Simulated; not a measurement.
# ZrP2O2: start and end of a relaxation

The guess for ZrP2O2 was made by a generator: two kinds of sheet stacked in turn (P-3m1, No. 164) (elements of the layers in order: P (P type), ZrO2 (LaO2 type)).

start.xyz

```xyz
5
Lattice="3.3761 0.0000 0.0000 -1.6880 2.9238 0.0000 0.0000 0.0000 8.7438" Properties=species:S:1:pos:R:3 pbc="T T T"
Zr    0.0000    0.0000    4.3719
P     1.6880    0.9746    0.5672
P     0.0000    1.9492    8.1766
O     0.0000    1.9492    5.2966
O     1.6880    0.9746    3.4472
```

Computed with DFT PBE+D3(BJ), scalar-relativistic, plane waves, PAW. Cutoff 420 eV, Gaussian smearing, Γ-centred meshes. Cell and atoms relax first on a coarse mesh and then on a converged one. In between, the cell is made exact in the group found at 0.06 Å. The steps can't lower the symmetry of their start. No spin polarisation.

end.xyz

```xyz
5
Lattice="3.2574 0.0000 0.0000 -1.6287 2.8210 0.0000 0.0000 0.0000 10.0579" Properties=species:S:1:pos:R:3 pbc="T T T"
Zr    0.0000    0.0000    5.0289
P     1.6287    0.9403    0.6221
P     0.0000    1.8807    9.4358
O     0.0000    1.8807    5.9972
O     1.6287    0.9403    4.0606
```

The symmetry stays P-3m1 (No. 164). The volume per atom grows by 7.1 %, from 17.3 to 18.5 Å³. The shortest distance goes from 2.16 Å (Zr–O) to 2.12 Å (Zr–O). The ratio c/a of the conventional cell changes by a factor of 1.19. The energy falls by about 0.10 eV/atom (the start's value is from the coarse mesh).

```json
{
  "Volume per atom": "18.5 Å³",
  "Density": "3.3 g/cm³",
  "Formation energy": "−1.872 eV/atom",
  "Gap on the 12×12×4 mesh of the 5-atom cell": "1.85 eV"
}
```

Energies over the elements count from the elements' standard structures at the same level (O₂ as a molecule), with no fitted energy shifts. The references include black phosphorus. Whether it is stable depends on the other phases of the system, which aren't compared here.

The last run used Gaussian smearing of 0.02 eV. Kohn–Sham gaps at this level usually fall short of measured ones. A structure relaxed within its symmetry needn't be a true minimum. In all, the 3 runs took 99 s on 1 thread of Intel(R) Xeon(R) Platinum 8259CL CPU @ 2.50GHz (Skylake/Cascade Lake) (shared host).
